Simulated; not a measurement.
# The perfect armchair WSe2 nanoribbon (N = 7, bare edges), part 2 of 3

Wanted: the relaxed geometry and the bands of the armchair WSe2 nanoribbon (N = 7, bare edges).

DFT PBE, plane waves, PAW; relaxation of a wire's period (the session's first sound run).

So far. Step 2 (The relaxed wire): The cell's length comes to 5.710 Å with no moment.

## Step 3: The perfect wire

This step: DFT PBE, plane waves, PAW; bands of a perfect wire.

At the relaxed period the bands are computed along the axis; those that cross an energy going forward count the channels that a perfect wire would open there.

Input file input.yaml:

```yaml
crystal:
  lattice:
    - [16.96, 0.0, 0.0]
    - [0.0, 10.36, 0.0]
    - [0.0, 0.0, 5.7102808766]
  atoms:
    - { symbol: W, position: [0.237067465, 0.5, 0.029186596] }
    - { symbol: W, position: [0.399571175, 0.5, 0.986187073] }
    - { symbol: W, position: [0.600428825, 0.5, 0.986187073] }
    - { symbol: W, position: [0.762932535, 0.5, 0.029186596] }
    - { symbol: Se, position: [0.201262669, 0.660288599, 0.3268209] }
    - { symbol: Se, position: [0.201262669, 0.339711401, 0.3268209] }
    - { symbol: Se, position: [0.400297755, 0.655806253, 0.333234296] }
    - { symbol: Se, position: [0.400297755, 0.344193747, 0.333234296] }
    - { symbol: Se, position: [0.599702245, 0.655806253, 0.333234296] }
    - { symbol: Se, position: [0.599702245, 0.344193747, 0.333234296] }
    - { symbol: Se, position: [0.798737331, 0.660288599, 0.3268209] }
    - { symbol: Se, position: [0.798737331, 0.339711401, 0.3268209] }
    - { symbol: W, position: [0.29847066, 0.5, 0.521685861] }
    - { symbol: W, position: [0.5, 0.5, 0.509737319] }
    - { symbol: W, position: [0.70152934, 0.5, 0.521685861] }
    - { symbol: Se, position: [0.304443268, 0.679918745, 0.817599371] }
    - { symbol: Se, position: [0.304443268, 0.320081255, 0.817599371] }
    - { symbol: Se, position: [0.5, 0.665030252, 0.836096008] }
    - { symbol: Se, position: [0.5, 0.334969748, 0.836096008] }
    - { symbol: Se, position: [0.695556732, 0.679918745, 0.817599371] }
    - { symbol: Se, position: [0.695556732, 0.320081255, 0.817599371] }
kpoints:
  mp_grid: { grid: [1, 1, 15] }
  band_path: { path: ["Γ", Z], npoints: 90 }
scf:
  occupations: { method: fermi_dirac, width: 0.05 }
hamiltonian:
  xc: pbe
output:
  dos: { e_range: [-5, 4] }
  write_potential: true
  write_density: true
  volumetric_format: npy
```

The run is started by

```bash
$ dft run input.yaml --threads 4 --pin off --max-ram 16384MiB --backend cpu --events-out ev --progress --plain --runs-dir out
```

Numbers of over 12 decimals in the logs are rounded to 6 here.

The log of the run:

```text
[...]
Crystal: 21 atoms, lattice volume = 1003.328 Å³
Basis set: ecut = 420 eV, 19641 PW (Γ)
Bands: 194, of which v1, the nominal top of the filled ones, is band 161 counted from 1 (160 counted from 0)
Symmetry: 4 space group operations
[...]
k-points: 8 of 15 (time reversal used)
[...]
SCF iter   1: F=—  HF=-149265.218237 eV  |F-HF|=—  |Δ(HF+E_count)|=         —  Δρ=7.77e-3  dr2=1.24e0  ethr=1.77e-3  ⟨swp⟩=7.0  Hψ=5605  notcnv=0  defer=63
[...]
SCF iter  11: F=-149265.101457 eV  HF=-149265.101457 eV  |F-HF|=6.29e-8  |Δ(HF+E_count)|=   4.76e-7  Δρ=2.55e-6  dr2=6.67e-8  ethr=3.11e-11  ⟨swp⟩=10.9  Hψ=5763  notcnv=0
SCF 1 converged in 11 iterations: F = -149265.101457 eV  dr2 = 6.67e-8
[...]
NSCF: frozen V_eff on 91 k-points
WARN: The output density's exchange-correlation potential varies sharply where the density is thin. Do not read a vacuum level from v_tot or v_xc, or from such a field of the output density. On a cell that repeats whose density bears no net charge and no dipole along the vacuum's axis use v_es (v_loc + v_h of the components); under efield.dipole_correction with no amplitude use v_es + v_field, which holds any externa [...]
SCF converged after 11 iterations
Free energy (F): -149265.101457 eV
[...]
Internal energy: -149265.095864 eV  (E = F + TS)
E sigma→0 (E₀):  -149265.098660 eV
Entropy (-TS):   -0.005592 eV (-0.266 meV/atom)
Fermi energy:    2.666966 eV
[...]
--- Band table (eV; the first three rows and the last of 8) ---
  k-point 0: bands = [... 157 lower, 1.9181, 2.1127, 2.1872, 2.3887, 2.8565, 3.0319, 3.2718, 3.3150, ... 29 higher]
  k-point 1: bands = [... 157 lower, 1.9479, 2.1197, 2.1998, 2.4013, 2.8863, 3.0246, 3.2560, 3.3005, ... 29 higher]
  k-point 2: bands = [... 157 lower, 2.0177, 2.1388, 2.2332, 2.4098, 2.9669, 3.0461, 3.2154, 3.2608, ... 29 higher]
  k-point 7: bands = [... 157 lower, 2.2151, 2.2488, 2.2818, 2.3927, 3.0081, 3.0233, 3.0502, 3.2468, ... 29 higher]
```

The job ended after 9.3 min (4 threads of Arm Neoverse V1, shared host; peak memory 10 GiB).

This step gave:

```yaml
energy_at_zero_smearing: -149265.0987 eV
band_gap: 0.4459 eV
```

The electronic bands at the labelled points (eV, zero at the Fermi level; v1 is the highest filled band, c1 the lowest empty one):

```tsv
point	v4	v3	v2	v1	c1	c2	c3	c4
Γ	-0.75	-0.55	-0.48	-0.28	0.19	0.36	0.60	0.65
halfway	-0.51	-0.48	-0.36	-0.31	0.46	0.47	0.49	0.55
Z	-0.46	-0.42	-0.38	-0.27	0.34	0.35	0.38	0.58
```

The gap is 0.446 eV, with spin left out.

The path shows an indirect gap of 0.45 eV (valence top between Γ and Z, conduction bottom at Γ). The least direct gap is 0.47 eV.

## Step 4: Strain along the wire, period over the relaxed period 0.96, k-mesh 1×1×11

This step: DFT PBE, plane waves, PAW; relaxation at a fixed period.

The period is set to 0.96 times the relaxed one and the atoms relax within it: strain changes bond lengths and angles, which shifts the bands against each other. Against the first PBE run of this kind, the mesh along the wire has 11 points against 15.

The cell differs from the one that the last finished run ended in (c 5.710 → 5.482 Å).

Changes to input.yaml since step 3:

```diff
@@ -4,8 +4,8 @@
     - [0.0, 10.36, 0.0]
-    - [0.0, 0.0, 5.7102808766]
+    - [0.0, 0.0, 5.4818696416]
   atoms:
-    - { symbol: W, position: [0.237067465, 0.5, 0.029186596] }
+    - { symbol: W, position: [0.237067465, 0.5, 0.029186596], spin: 0.3 }
     - { symbol: W, position: [0.399571175, 0.5, 0.986187073] }
     - { symbol: W, position: [0.600428825, 0.5, 0.986187073] }
-    - { symbol: W, position: [0.762932535, 0.5, 0.029186596] }
+    - { symbol: W, position: [0.762932535, 0.5, 0.029186596], spin: 0.3 }
     - { symbol: Se, position: [0.201262669, 0.660288599, 0.3268209] }
@@ -27,4 +27,6 @@
     - { symbol: Se, position: [0.695556732, 0.320081255, 0.817599371] }
+magnetization:
+  spin_polarized: true
 kpoints:
-  mp_grid: { grid: [1, 1, 15] }
+  mp_grid: { grid: [1, 1, 11] }
   band_path: { path: ["Γ", Z], npoints: 90 }
@@ -34,6 +36,6 @@
   xc: pbe
+relax:
+  max_steps: 40
+  f_tol: 0.02
 output:
-  dos: { e_range: [-5, 4] }
-  write_potential: true
-  write_density: true
-  volumetric_format: npy
+  stress: true
```

The log of the run:

```text
Warning: output.stress: scf.convergence.dr2_threshold = 1e-7 eV (the SCF's general default) is looser than the 2.1e-9 eV advised for a printed stress (1e-10 eV for each atom of the cell: 21). What an SCF threshold leaves in a stress goes as its square root, and in the free energy as the threshold itself, and one threshold admits the most on a small cell: [figures from the program's tests cut] Every solve of this run  [...]
[...]
Crystal: 21 atoms, lattice volume = 963.195 Å³
Basis set: ecut = 420 eV, 18841 PW (Γ), exchange–correlation on 240×144×80 points (8 copies of the dense FFT grid, shifted against one another)
Bands: 194, of which v1, the nominal top of the filled ones, is band 161 counted from 1 (160 counted from 0)
Symmetry: 4 space group operations
[...]
k-points: 6 of 11 (time reversal used)
[...]
Starting moments: Σ|m| = 0.6 μB on 2 of 21 sites
[...]
SCF iter   1: F=—  HF=-149267.723787 eV  |F-HF|=—  |Δ(HF+E_count)|=         —  Δρ=1.34e-2 (↑1.34e-2 ↓1.31e-2)  dr2=1.23e1  dr2_m=1.08e-2  M=0.008 μB ∫|m|=0.530 μB  β_m=0.30  ethr=3.10e-3  ⟨swp⟩=7.0  Hψ=8546  notcnv=0  defer=80
[...]
SCF iter  14: F=-149264.598763 eV  HF=-149264.598763 eV  |F-HF|=2.12e-7  |Δ(HF+E_count)|=   4.69e-8  Δρ=1.80e-6 (↑1.80e-6 ↓9.67e-7)  dr2=2.50e-7  dr2_m=7.16e-9  M=0.000 μB ∫|m|=0.001 μB  ethr=7.46e-11  ⟨swp⟩=1.0  Hψ=6245  notcnv=0
[...]
SCF 1 converged in 14 iterations: F = -149264.598763 eV  dr2 = 2.50e-7
[...]
relax step   1: F+E_penalty+E_count = -149264.59876329 eV  Δ(F+E_penalty+E_count) = +0.000e0 eV  max|allowed force component| = 6.852e-1 eV/Å  Δτ_max = 0.0000 Å  (14 SCF iters, dr2 threshold 1.00e-5 eV, accepted)
[...]
SCF iter  11: F=-149264.686288 eV  HF=-149264.686294 eV  |F-HF|=5.05e-6  |Δ(HF+E_count)|=   1.76e-5  Δρ=6.82e-6 (↑6.82e-6 ↓6.66e-6)  dr2=5.64e-6  dr2_m=2.32e-10  M=-0.000 μB ∫|m|=0.000 μB  ethr=2.00e-9  ⟨swp⟩=2.0  Hψ=7346  notcnv=0
[...]
SCF 2 converged in 11 iterations: F = -149264.686288 eV  dr2 = 5.64e-6
relax step   2: F+E_penalty+E_count = -149264.68628847 eV  Δ(F+E_penalty+E_count) = -8.753e-2 eV  max|allowed force component| = 5.321e-1 eV/Å  Δτ_max = 0.1903 Å  (11 SCF iters, dr2 threshold 2.93e-5 eV, accepted)
SCF iter   1: F=—  HF=-149264.844321 eV  |F-HF|=—  |Δ(HF+E_count)|=         —  Δρ=2.14e-3 (↑2.10e-3 ↓2.14e-3)  dr2=2.72e-1  dr2_m=9.08e-4  M=-0.001 μB ∫|m|=0.016 μB  β_m=0.30  ethr=8.14e-4  ⟨swp⟩=4.2  Hψ=4187  notcnv=0  defer=258
[...]
SCF iter  11: F=-149264.818212 eV  HF=-149264.818213 eV  |F-HF|=1.38e-6  |Δ(HF+E_count)|=   2.51e-6  Δρ=3.81e-6 (↑3.30e-6 ↓3.81e-6)  dr2=1.52e-6  dr2_m=1.78e-9  M=-0.000 μB ∫|m|=0.000 μB  ethr=2.89e-10  ⟨swp⟩=1.0  Hψ=7031  notcnv=0
[...]
SCF 3 converged in 11 iterations: F = -149264.818212 eV  dr2 = 1.52e-6
[...]
relax step   3: F+E_penalty+E_count = -149264.81821175 eV  Δ(F+E_penalty+E_count) = -1.319e-1 eV  max|allowed force component| = 7.546e-2 eV/Å  Δτ_max = 0.0790 Å  (11 SCF iters, dr2 threshold 1.77e-5 eV, accepted)
[...]
relax step   4: F+E_penalty+E_count = -149264.82058587 eV  Δ(F+E_penalty+E_count) = -2.374e-3 eV  max|allowed force component| = 4.631e-2 eV/Å  Δτ_max = 0.0110 Å  (10 SCF iters, accepted)
[...]
relax step   5: F+E_penalty+E_count = -149264.81979415 eV  Δ(F+E_penalty+E_count) = +7.917e-4 eV  max|allowed force component| = 7.280e-2 eV/Å  Δτ_max = 0.0264 Å  (12 SCF iters, rejected (line search))
[...]
relax step   6: F+E_penalty+E_count = -149264.82195322 eV  Δ(F+E_penalty+E_count) = -1.367e-3 eV  max|allowed force component| = 2.652e-2 eV/Å  Δτ_max = 0.0132 Å  (11 SCF iters, accepted)
SCF iter   1: F=—  HF=-149264.822364 eV  |F-HF|=—  |Δ(HF+E_count)|=         —  Δρ=1.42e-4 (↑1.37e-4 ↓1.42e-4)  dr2=5.14e-4  dr2_m=4.20e-6  M=0.000 μB ∫|m|=0.001 μB  β_m=0.65  ethr=1.31e-6  ⟨swp⟩=2.8  Hψ=3675  notcnv=0  defer=270
[...]
SCF iter   9: F=-149264.822288 eV  HF=-149264.822288 eV  |F-HF|=4.36e-8  |Δ(HF+E_count)|=   9.87e-9  Δρ=6.22e-7 (↑5.73e-7 ↓6.22e-7)  dr2=4.69e-8  dr2_m=7.33e-12  M=0.000 μB ∫|m|=0.000 μB  ethr=1.11e-12  ⟨swp⟩=1.0  Hψ=7132  notcnv=0
[...]
SCF 7 converged in 9 iterations: F = -149264.822288 eV  dr2 = 4.69e-8
[...]
relax step   7: F+E_penalty+E_count = -149264.82228829 eV  Δ(F+E_penalty+E_count) = -3.351e-4 eV  max|allowed force component| = 7.116e-3 eV/Å  Δτ_max = 0.0054 Å  (9 SCF iters, accepted)
[...]
the band table was solved once a step of the walk had ended and its energy, with any forces and stress, was formed, with the checks that follow a solve (9997 applications of the Hamiltonian). They found nothing against the state; the energy, forces and stress were not computed again (output.eigenvalues in the input reference)
[...]
WARN: pass on a band path, mesh or list of k-points: the 91 k-points are solved 46 at a time at the most, because the 14.40 GiB of host memory that the pass is priced against does not hold them all with the solver's workspace as planned. The pass can take longer, above all where fewer k-points are solved at a time than the run has threads. As a rule a larger memory budget leaves room for more at once. The budget is what a run with no `--max-ram-frac` typed is planned for, 0.8 of the host's memory or its container's limit. More memory there lifts it, and so does a share over 0.88 that is typed (of such a share the budget is ten elevenths): [rest of the remark cut]
SCF converged after 9 iterations
Magnetization: 0.0000 μB (161.0000 up, 161.0000 down)
Absolute magnetization: 0.0000 μB (∫|ρ↑−ρ↓|, with the PAW one-centre terms)
[...]
Per-site moments (μB) at R_I (Å): [(3.3352330214082873e-6, 1.009628), (-9.08757507597479e-7, 1.039381), (-9.087575075974789e-7, 1.039381), (3.3352330214082886e-6, 1.009628), (-6.702567855716674e-7, 1.009628), (-6.702567859603473e-7, 1.009628), (8.503713856819001e-8, 1.039381), (8.503713787942297e-8, 1.039381), (8.50371385681903e-8, 1.039381), (8.503713787942282e-8, 1.039381), (-6.702567855716671e-7, 1.009628), (-6.70 [...]
Free energy (F): -149264.822288 eV
[...]
Internal energy: -149264.812809 eV  (E = F + TS)
E sigma→0 (E₀):  -149264.817549 eV
Entropy (-TS):   -0.009479 eV (-0.451 meV/atom)
Fermi energy:    2.972400 eV
[...]
--- Forces (eV/Å), atoms counted from 1 ---
  atom   1  W      0.00570680     0.00000000    -0.00315835
  atom   2  W     -0.00193337     0.00000000     0.00651071
  atom   3  W      0.00193337     0.00000000     0.00651071
  atom   4  W     -0.00570680     0.00000000    -0.00315835
  atom   5  Se    -0.00381594     0.00711623    -0.00082558
  atom   6  Se    -0.00381594    -0.00711623    -0.00082558
  atom   7  Se    -0.00121198     0.00221063    -0.00384915
  atom   8  Se    -0.00121198    -0.00221063    -0.00384915
  atom   9  Se     0.00121198     0.00221063    -0.00384915
  atom  10  Se     0.00121198    -0.00221063    -0.00384915
  atom  11  Se     0.00381594     0.00711623    -0.00082558
  atom  12  Se     0.00381594    -0.00711623    -0.00082558
  atom  13  W      0.00107417     0.00000000    -0.00051762
  atom  14  W      0.00000000     0.00000000     0.00168290
  atom  15  W     -0.00107417     0.00000000    -0.00051762
  atom  16  Se    -0.00011352    -0.00475837     0.00166664
  atom  17  Se    -0.00011352     0.00475837     0.00166664
  atom  18  Se    -0.00000000    -0.00044407     0.00229042
  atom  19  Se     0.00000000     0.00044407     0.00229042
  atom  20  Se     0.00011352    -0.00475837     0.00166664
  atom  21  Se     0.00011352     0.00475837     0.00166664
  max |Σ_I F_I| component: 9.91e-5 eV/Å
--- Stress (GPa, compression-positive) ---
       -0.009775       0.000000       0.000000
        0.000000       0.067987       0.000000
        0.000000       0.000000       2.260824
  P = ⅓ Tr σ = 0.7730 GPa (7.730 kbar)
--- Band table (eV; the first three rows and the last of 12) ---
  k-point 0 ↑: bands = [... 157 lower, 2.4208, 2.5465, 2.5654, 2.7656, 3.1122, 3.2652, 3.5167, 3.5533, ... 29 higher]
  k-point 1 ↑: bands = [... 157 lower, 2.4501, 2.5481, 2.5847, 2.7788, 3.1894, 3.2710, 3.4953, 3.5340, ... 29 higher]
  k-point 2 ↑: bands = [... 157 lower, 2.5030, 2.5493, 2.6306, 2.7102, 3.3745, 3.4055, 3.4422, 3.4891, ... 29 higher]
  k-point 5 ↓: bands = [... 157 lower, 2.4441, 2.4475, 2.5925, 2.7013, 3.3193, 3.3587, 3.4608, 3.5694, ... 29 higher]
--- Relaxed structure (7 steps of the walk, 6 accepted, 0 SCFs on fresh bases) ---
  F+E_penalty+E_count = -149264.82228829 eV   max|allowed force component| = 7.116e-3 eV/Å
  atoms:
    - { symbol: W, position: [0.229885, 0.5, 0.024309] }
    - { symbol: W, position: [0.398308, 0.5, 0.984205] }
    - { symbol: W, position: [0.601692, 0.5, 0.984205] }
    - { symbol: W, position: [0.770115, 0.5, 0.024309] }
    - { symbol: Se, position: [0.194755, 0.661714, 0.331123] }
    - { symbol: Se, position: [0.194755, 0.338286, 0.331123] }
    - { symbol: Se, position: [0.398617, 0.658205, 0.333317] }
    - { symbol: Se, position: [0.398617, 0.341795, 0.333317] }
    - { symbol: Se, position: [0.601383, 0.658205, 0.333317] }
    - { symbol: Se, position: [0.601383, 0.341795, 0.333317] }
    - { symbol: Se, position: [0.805245, 0.661714, 0.331123] }
    - { symbol: Se, position: [0.805245, 0.338286, 0.331123] }
    - { symbol: W, position: [0.296185, 0.5, 0.517413] }
    - { symbol: W, position: [0.5, 0.5, 0.500432] }
    - { symbol: W, position: [0.703815, 0.5, 0.517413] }
    - { symbol: Se, position: [0.303368, 0.679882, 0.821697] }
    - { symbol: Se, position: [0.303368, 0.320118, 0.821697] }
    - { symbol: Se, position: [0.5, 0.664585, 0.834915] }
    - { symbol: Se, position: [0.5, 0.335415, 0.834915] }
    - { symbol: Se, position: [0.696632, 0.679882, 0.821697] }
    - { symbol: Se, position: [0.696632, 0.320118, 0.821697] }
```

Wall time 27 min (4 threads); peak memory 9.4 GiB; 1.8 h of CPU time.

The steps of the relaxation:

```tsv
step	energy less that of the first step (eV)	largest force component (eV/Å)
1	0.0000	0.6852
2	-0.0875	0.5321
3	-0.2194	0.0755
4	-0.2218	0.0463
5	-0.2210	0.0728
6	-0.2232	0.0265
7	-0.2235	0.0071
```

Relaxation step 5 was tried and not accepted.

The run keeps the 4 symmetry operations that it works with, so distortions that break them were not tested.

The atoms that moved most (Å):

```tsv
atom	dx	dy	dz	length
W1	-0.122	0.000	-0.027	0.125
W4	0.122	0.000	-0.027	0.125
Se12	0.110	-0.015	0.024	0.114
Se11	0.110	0.015	0.024	0.114
Se6	-0.110	-0.015	0.024	0.114
Se5	-0.110	0.015	0.024	0.114
W14	0.000	0.000	-0.051	0.051
W13	-0.039	0.000	-0.023	0.045
```

Final coordinates:

```xyz
21
Lattice="16.9600 0.0000 0.0000 0.0000 10.3600 0.0000 0.0000 0.0000 5.4819" Properties=species:S:1:pos:R:3
W     3.8989    5.1800    0.1333
W     6.7553    5.1800    5.3953
W    10.2047    5.1800    5.3953
W    13.0611    5.1800    0.1333
Se    3.3030    6.8554    1.8152
Se    3.3030    3.5046    1.8152
Se    6.7605    6.8190    1.8272
Se    6.7605    3.5410    1.8272
Se   10.1995    6.8190    1.8272
Se   10.1995    3.5410    1.8272
Se   13.6570    6.8554    1.8152
Se   13.6570    3.5046    1.8152
W     5.0233    5.1800    2.8364
W     8.4800    5.1800    2.7433
W    11.9367    5.1800    2.8364
Se    5.1451    7.0436    4.5044
Se    5.1451    3.3164    4.5044
Se    8.4800    6.8851    4.5769
Se    8.4800    3.4749    4.5769
Se   11.8149    7.0436    4.5044
Se   11.8149    3.3164    4.5044
```

Numbers from this step:

| Item | Value |
| --- | --- |
| energy at zero smearing | -149264.8175 eV |
| band gap | 0.333 eV |

The gap is 0.333 eV, against 0.446 eV under PBE at the relaxed period, with no moment.

## Step 5: Strain along the wire, period over the relaxed period 0.98, k-mesh 1×1×11

The period is set to 0.98 times the relaxed one and the atoms relax within it: strain changes bond lengths and angles, which shifts the bands against each other. Against the first PBE run of this kind, the mesh along the wire has 11 points against 15.

The cell differs from the one that the last finished run ended in (c 5.482 → 5.596 Å).

Changes to input.yaml since step 4:

```diff
@@ -4,3 +4,3 @@
     - [0.0, 10.36, 0.0]
-    - [0.0, 0.0, 5.4818696416]
+    - [0.0, 0.0, 5.5960752591]
   atoms:
```

The log of the run:

```text
[...]
Crystal: 21 atoms, lattice volume = 983.262 Å³
Basis set: ecut = 420 eV, 19217 PW (Γ), exchange–correlation on 240×144×80 points (8 copies of the dense FFT grid, shifted against one another)
Bands: 194, of which v1, the nominal top of the filled ones, is band 161 counted from 1 (160 counted from 0)
[...]
- { symbol: W, position: [0.702836, 0.5, 0.520033] }
    - { symbol: Se, position: [0.303670, 0.680415, 0.819043] }
    - { symbol: Se, position: [0.303670, 0.319585, 0.819043] }
    - { symbol: Se, position: [0.5, 0.664703, 0.836223] }
    - { symbol: Se, position: [0.5, 0.335297, 0.836223] }
    - { symbol: Se, position: [0.696330, 0.680415, 0.819043] }
    - { symbol: Se, position: [0.696330, 0.319585, 0.819043] }
[key lines of the parts left out:]
SCF converged after 10 iterations
Magnetization: 0.0000 μB (161.0000 up, 161.0000 down)
Free energy (F): -149265.032536 eV
Fermi energy:    2.811351 eV
P = ⅓ Tr σ = 0.3734 GPa (3.734 kbar)
```

Elapsed: 23 min, on 4 threads; peak memory 9.6 GiB; 1.5 h of CPU time.

The steps of the relaxation:

```tsv
step	energy less that of the first step (eV)	largest force component (eV/Å)
1	0.0000	0.3301
2	0.0198	0.3051
3	-0.0509	0.0430
4	-0.0516	0.0134
```

Relaxation step 2 was tried and not accepted.

The run keeps the 4 symmetry operations that it works with, so distortions that break them were not tested.

The atoms that moved most (Å):

```tsv
atom	dx	dy	dz	length
Se6	-0.055	-0.008	0.010	0.056
Se5	-0.055	0.008	0.010	0.056
Se12	0.055	-0.008	0.010	0.056
Se11	0.055	0.008	0.010	0.056
W4	0.053	0.000	-0.013	0.055
W1	-0.053	0.000	-0.013	0.055
W15	0.022	0.000	-0.009	0.024
W13	-0.022	0.000	-0.009	0.024
```

The relaxed structure:

```xyz
21
Lattice="16.9600 0.0000 0.0000 0.0000 10.3600 0.0000 0.0000 0.0000 5.5961" Properties=species:S:1:pos:R:3
W     3.9676    5.1800    0.1498
W     6.7620    5.1800    5.5139
W    10.1980    5.1800    5.5139
W    12.9924    5.1800    0.1498
Se    3.3589    6.8483    1.8387
Se    3.3589    3.5117    1.8387
Se    6.7746    6.8053    1.8659
Se    6.7746    3.5547    1.8659
Se   10.1854    6.8053    1.8659
Se   10.1854    3.5547    1.8659
Se   13.6011    6.8483    1.8387
Se   13.6011    3.5117    1.8387
W     5.0399    5.1800    2.9101
W     8.4800    5.1800    2.8304
W    11.9201    5.1800    2.9101
Se    5.1502    7.0491    4.5834
Se    5.1502    3.3109    4.5834
Se    8.4800    6.8863    4.6796
Se    8.4800    3.4737    4.6796
Se   11.8098    7.0491    4.5834
Se   11.8098    3.3109    4.5834
```

The gap is 0.391 eV, against 0.446 eV under PBE at the relaxed period, with no moment.

(Continued in part 3 of 3.)

[Logs are printed without paths, hosts, clocks, repeated set-up lines and the standing remarks that a program may print on its own settings, such as how far it seeks lower states.]

[Hosts, paths, dates, database ids (printed as entryN), source tags and the programs' standing remarks are cut or masked in the printed files.]
